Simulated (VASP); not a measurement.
# BAs (F-43m) in VASP: elastic constants with LDA

Aim: the elastic constants of BAs with LDA.

Everything below comes from runs of VASP 6.6.1. Logs are shortened: lines on timing, memory, paths and dates and some standing lists are left out, and cuts for length are marked.

### 1 The crystal as given

Symmetry: F-43m, No. 216, cubic system. The conventional cell has a = 4.732 Å, b = 4.732 Å, c = 4.732 Å, α = 90.00°, β = 90.00°, γ = 90.00°. Around B (site symmetry -43m) lie 4 As at 2.05 Å. Around As (site symmetry -43m) lie 4 B at 2.05 Å.

### 2 Elastic constants, LDA

File INCAR:

```
PREC = Accurate
ENCUT = 600
EDIFF = 1E-8
ISMEAR = 0
SIGMA = 0.01
LREAL = F
LASPH = T
NELM = 100
ALGO = Normal
ISIF = 3
LWAVE = F
LCHARG = T
NBANDS = 11
IBRION = 6
NFREE = 2
POTIM = 0.015
NSW = 1
```

File KPOINTS:

```
regular mesh
0
Gamma
  10 10 10
```

File POSCAR:

```
BAs
1.0
    0.0000000000      2.3660397178      2.3660397178
    2.3660397178      0.0000000000      2.3660397178
    2.3660397178      2.3660397178      0.0000000000
B As
1 1
Direct
    0.0000000000      0.0000000000      0.0000000000
    0.2500000000      0.2500000000      0.2500000000
```

Potentials or basis: VASP PAW LDA potentials, release 64 (B, As).

Command:

```sh
cat potpaw_LDA.64/B/POTCAR potpaw_LDA.64/As/POTCAR > POTCAR
mpirun -np 1 vasp_std > vasp.out
```

OUTCAR:

```text
PREC = Accurate
   ENCUT = 600
   EDIFF = 1E-8
   ISMEAR = 0
   LREAL = F
   LASPH = T
   NELM = 100
   ISIF = 3
   IBRION = 6
   NFREE = 2
   POTIM = 0.015
   NSW = 1

 ion  position               nearest neighbor table
   1  0.000  0.000  0.000-   2 2.05   2 2.05   2 2.05   2 2.05
   2  0.250  0.250  0.250-   1 2.05   1 2.05   1 2.05   1 2.05

  LATTYP: Found a face centered cubic cell.
 ALAT       =     4.7320794356

  Lattice vectors:

 A1 = (   0.0000000000,   2.3660397178,   2.3660397178)
 A2 = (   2.3660397178,   0.0000000000,   2.3660397178)
 A3 = (   2.3660397178,   2.3660397178,   0.0000000000)

Analysis of symmetry for initial positions (statically):
=====================================================================
 Subroutine PRICEL returns:
 Original cell was already a primitive cell.

 Routine SETGRP: Setting up the symmetry group for a
 face centered cubic supercell.

 Subroutine GETGRP returns: Found 24 space group operations
 (whereof 24 operations were pure point group operations)
 out of a pool of 48 trial point group operations.

The static configuration has the point symmetry T_d .

Analysis of symmetry for dynamics (positions and initial velocities):
=====================================================================
 Subroutine PRICEL returns:
 Original cell was already a primitive cell.

 Routine SETGRP: Setting up the symmetry group for a
 face centered cubic supercell.

 Subroutine GETGRP returns: Found 24 space group operations
 (whereof 24 operations were pure point group operations)
 out of a pool of 48 trial point group operations.

The dynamic configuration has the point symmetry T_d .

 Subroutine INISYM returns: Found 24 space group operations
 (whereof 24 operations are pure point group operations),
 and found     1 'primitive' translations

----------------------------------------------------------------------------------------

                                     Primitive cell

  volume of cell :      26.4909

  direct lattice vectors                    reciprocal lattice vectors
     0.000000000  2.366039718  2.366039718    -0.211323587  0.211323587  0.211323587
     2.366039718  0.000000000  2.366039718     0.211323587 -0.211323587  0.211323587
     2.366039718  2.366039718  0.000000000     0.211323587  0.211323587 -0.211323587

  length of vectors
     3.346085458  3.346085458  3.346085458     0.366023189  0.366023189  0.366023189

  position of ions in fractional coordinates (direct lattice)
     0.000000000  0.000000000  0.000000000
     0.250000000  0.250000000  0.250000000

  ion indices of the primitive-cell ions
   primitive index   ion index
                 1           1
                 2           2

----------------------------------------------------------------------------------------

 KPOINTS: regular mesh

Automatic generation of k-mesh.
 Grid dimensions read from file:
 generate k-points for:   10   10   10

 Generating k-lattice:

  Cartesian coordinates                     Fractional coordinates (reciprocal lattice)
    -0.021132359  0.021132359  0.021132359     0.100000000  0.000000000  0.000000000
     0.021132359 -0.021132359  0.021132359     0.000000000  0.100000000  0.000000000
     0.021132359  0.021132359 -0.021132359     0.000000000  0.000000000  0.100000000

  Length of vectors
     0.036602319  0.036602319  0.036602319

  Shift w.r.t. Gamma in fractional coordinates (k-lattice)
     0.000000000  0.000000000  0.000000000

 Subroutine IBZKPT returns following result:
 ===========================================

 Found     47 irreducible k-points:

 Following reciprocal coordinates:
            Coordinates               Weight
  0.000000  0.000000  0.000000      1.000000
  0.100000  0.000000  0.000000      8.000000
  0.200000  0.000000  0.000000      8.000000
  0.300000  0.000000  0.000000      8.000000
  0.400000  0.000000  0.000000      8.000000
  0.500000  0.000000  0.000000      4.000000
[... 16 lines left out ...]
  0.300000  0.300000  0.000000      6.000000
  0.400000  0.300000  0.000000     24.000000
 [... further k-points ...]
   k-points           NKPTS =     47   k-points in BZ     NKDIM =     47   number of bands    NBANDS=     11
   number of dos      NEDOS =    301   number of ions     NIONS =      2
   total plane-waves  NPLWV =  21952
   dimension x,y,z NGX =    28 NGY =   28 NGZ =   28
[... 39 lines left out ...]
   GGA     = CA    functional components
   LHFCALC =     F    Hartree Fock is set to
   AEXX    =    0.0000 exact exchange contribution
   IVDW    =     0    specifies the selected vdW correction
   LEPSILON=     F    determine dielectric tensor
   LRPA    =     F    only Hartree local field effects (RPA)
 finite differences with symmetry
 non-spin polarized calculation
 Gauss-broadening in eV      SIGMA  =   0.01
  energy-cutoff  :      600.00
  volume of cell :       26.49
 maximum number of plane-waves:       903
   NGX = 13   NGY = 13   NGZ = 13

--------------------------------------- Ionic step        1  -------------------------------------------

 number of electron       8.0000000 magnetization

 Free energy of the ion-electron system (eV)
  ---------------------------------------------------
  ext. energy  EPLUGINS =         0.00000000
  ---------------------------------------------------
  free energy    TOTEN  =       -12.92684039 eV

  energy without entropy =      -12.92684039  energy(sigma->0) =      -12.92684039

------------------------ aborting loop because EDIFF is reached ----------------------------------------

  FORCE on cell =-STRESS in cart. coord.  units (eV):
  Direction    XX          YY          ZZ          XY          YZ          ZX
  --------------------------------------------------------------------------------------
  -------------------------------------------------------------------------------------
  Total        0.1587569      0.1587569      0.1587569      0.0000000      0.0000000      0.0000000
  in kB        9.6016755      9.6016755      9.6016755      0.0000000      0.0000000      0.0000000
  external PRESSURE =       9.6016755 kB  Pullay stress =       0.0000000 kB
[... 89 lines left out ...]
  FREE ENERGIE OF THE ION-ELECTRON SYSTEM (eV)
  ---------------------------------------------------
  free  energy   TOTEN  =       -12.9189360093 eV

  energy  without entropy=      -12.9189360093  energy(sigma->0) =      -12.91893601

[... ionic steps 4 to 14 ...]

--------------------------------------- Ionic step       15  -------------------------------------------

 number of electron       8.0000000 magnetization

------------------------ aborting loop because EDIFF is reached ----------------------------------------
[... 67 lines left out ...]
--------------------------------------- Ionic step       17  -------------------------------------------

 number of electron       8.0000000 magnetization

 Free energy of the ion-electron system (eV)
  ---------------------------------------------------
  ext. energy  EPLUGINS =         0.00000000
  ---------------------------------------------------
  free energy    TOTEN  =       -12.92489830 eV

  energy without entropy =      -12.92489830  energy(sigma->0) =      -12.92489830

 E-fermi :   6.6920     XC(G=0): -10.9024

 val. band max:        6.5877302336   @ k =   0.0000   0.0000   0.0000
 cond. band min:       7.5751855624   @ k =   0.0000   0.4000   0.4000
 fundamental gap:      0.9874553289
 Fermi energy:         6.6919658018

 k-point     1 :       0.0000    0.0000    0.0000
  band No.  band energies     occupation
      1      -9.1562      2.00000
      2       6.3723      2.00000
      3       6.4812      2.00000
      4       6.5877      2.00000
      5       9.6835      0.00000
      6       9.7652      0.00000
      7       9.8499      0.00000
      8      11.5375      0.00000
      9      15.9805      0.00000
     10      19.6310      0.00000
     11      19.6313      0.00000
[... 309 lines left out ...]
 k-point    24 :       0.4000    0.3000    0.0000
  band No.  band energies     occupation
      1      -6.4478      2.00000
      2      -0.0197      2.00000
      3       2.4153      2.00000
      4       2.8932      2.00000
      5       8.1079      0.00000
      6       9.8238      0.00000
      7      15.4504      0.00000
      8      15.6821      0.00000
      9      18.6073      0.00000
     10      22.4867      0.00000
     11      22.5341      0.00000

 [... further k-points ...]

------------------------ aborting loop because EDIFF is reached ----------------------------------------

  FORCE on cell =-STRESS in cart. coord.  units (eV):
  Direction    XX          YY          ZZ          XY          YZ          ZX
  --------------------------------------------------------------------------------------
  -------------------------------------------------------------------------------------
  Total        0.1591642      0.1629199      0.1629199      0.0000000      0.1207523      0.0000000
  in kB        9.6263094      9.8534563      9.8534563      0.0000000      7.3031422      0.0000000
  external PRESSURE =       9.7777407 kB  Pullay stress =       0.0000000 kB
[... 17 lines left out ...]
  FREE ENERGIE OF THE ION-ELECTRON SYSTEM (eV)
  ---------------------------------------------------
  free  energy   TOTEN  =       -12.9248982959 eV

  energy  without entropy=      -12.9248982959  energy(sigma->0) =      -12.92489830

 INTERNAL STRAIN TENSORS FROM STRAINED CELLS
 ============================================

 INTERNAL STRAIN TENSOR FOR ION    1 for displacements in x,y,z  (eV/Angst):
          X           Y           Z          XY          YZ          ZX
  --------------------------------------------------------------------------------
  x    -0.00000    -0.00000    -0.00000     0.00000     8.04351     0.00000
  y     0.00000    -0.00000    -0.00000     0.00000     0.00000     8.04355
  z     0.00000    -0.00000    -0.00000     8.04256    -0.00000     0.00000

 INTERNAL STRAIN TENSORS FROM DISPLACED ATOMS
 ============================================

 INTERNAL STRAIN TENSOR FOR ION    1 for displacements in x,y,z  (eV/Angst):
          X           Y           Z          XY          YZ          ZX
  --------------------------------------------------------------------------------
  x     0.00000     0.00000     0.00000     0.00000     8.05443     0.00000
  y    -0.00000    -0.00000    -0.00000     0.00000     0.00000     8.05443
  z     0.00000     0.00000     0.00000     8.05443     0.00000     0.00000

 INTERNAL STRAIN TENSOR FOR ION    2 for displacements in x,y,z  (eV/Angst):
          X           Y           Z          XY          YZ          ZX
  --------------------------------------------------------------------------------
  x     0.00000    -0.00000    -0.00000     0.00000    -8.04799     0.00000
  y    -0.00000     0.00000    -0.00000     0.00000     0.00000    -8.04799
  z    -0.00000    -0.00000     0.00000    -8.04799     0.00000     0.00000

 Eigenvectors and eigenvalues of the dynamical matrix
 ----------------------------------------------------

   1 f  =   21.129061 THz   132.757806 2PiTHz  704.789613 cm-1    87.382736 meV
             X         Y         Z           dx          dy          dz
      0.000000  0.000000  0.000000     0.000000    0.000000   -0.934821
      1.183020  1.183020  1.183020     0.000000    0.000000    0.355118
[... 21 lines left out ...]
   6 f/i=    0.000258 THz     0.001619 2PiTHz    0.008596 cm-1     0.001066 meV
             X         Y         Z           dx          dy          dz
      0.000000  0.000000  0.000000    -0.343799    0.069021   -0.056100
      1.183020  1.183020  1.183020    -0.905025    0.181691   -0.147680

--------------------------------------------------------------------------------------------------------

 ELASTIC MODULI CONTR FROM IONIC RELAXATION (kBar)
 Direction    XX          YY          ZZ          XY          YZ          ZX
 --------------------------------------------------------------------------------
 XX          -0.0000     -0.0000     -0.0000     -0.0000     -0.0000     -0.0000
 YY          -0.0000     -0.0000     -0.0000     -0.0000     -0.0000      0.0000
 ZZ          -0.0000     -0.0000     -0.0000     -0.0000     -0.0000     -0.0000
 XY          -0.0000     -0.0000     -0.0000   -227.1635      0.0000      0.0000
 YZ          -0.0000     -0.0000     -0.0000      0.0000   -227.1635      0.0000
 ZX          -0.0000      0.0000     -0.0000      0.0000      0.0000   -227.1635
 --------------------------------------------------------------------------------

 TOTAL ELASTIC MODULI (kBar)
 Direction    XX          YY          ZZ          XY          YZ          ZX
 --------------------------------------------------------------------------------
 XX        2922.2222    797.1149    797.1149     -0.0000      0.0000      0.0000
 YY         797.1149   2922.2222    797.1149      0.0000     -0.0000      0.0000
 ZZ         797.1149    797.1149   2922.2222     -0.0000      0.0000     -0.0000
 XY          -0.0000      0.0000     -0.0000   1566.1127      0.0000      0.0000
 YZ           0.0000     -0.0000      0.0000      0.0000   1566.1127      0.0000
 ZX           0.0000      0.0000     -0.0000      0.0000      0.0000   1566.1127
 --------------------------------------------------------------------------------
```

Wall time 13 min (1 thread of Intel Xeon Platinum 8175M at 2.50GHz (Skylake/Cascade Lake), shared host); peak memory 0.31 GiB.

What came out:

```yaml
Elastic_constants_C11_C12_C44: 293, 81, 157 GPa
Voigt_bulk_modulus: 152 GPa
Highest_phonon_frequency_at_Γ_LO-TO_splitting_left_out: 705 cm⁻¹
```

Phonon frequencies in cm⁻¹ (negative: imaginary):
| q point | frequencies |
| --- | --- |
| (0.000, 0.000, 0.000) | 0 0 0 705 705 705 |

Elastic tensor in Voigt notation (GPa, in the Cartesian axes of the cell as first typed):
```
293  81  81   0   0   0
 81 293  81   0   0   0
 81  81 293   0   0   0
  0   0   0 157   0   0
  0   0   0   0 157   0
  0   0   0   0   0 157
```

Clamped-ion elastic tensor (GPa):
```
293  81  81   0   0   0
 81 293  81   0   0   0
 81  81 293   0   0   0
  0   0   0 179   0   0
  0   0   0   0 179   0
  0   0   0   0   0 179
```

Pressure term: the cell is under a pressure of 0.96 GPa, the mean of the first three numbers on the first "in kB" line of OUTCAR. VASP's IBRION = 6 tables leave the pressure out of the nine constants of the upper-left block (C11, C12, …, C33). This is a convention, and it matters only for a stressed cell: the moduli and the test of stability need the slopes of stress against strain, which include it. So 0.96 GPa was added to those nine, and the others, such as C44, are unchanged. That makes C11 293 GPa in place of 292, and the Voigt bulk modulus 152 GPa in place of 151. The table in the OUTCAR excerpt is as VASP printed it.
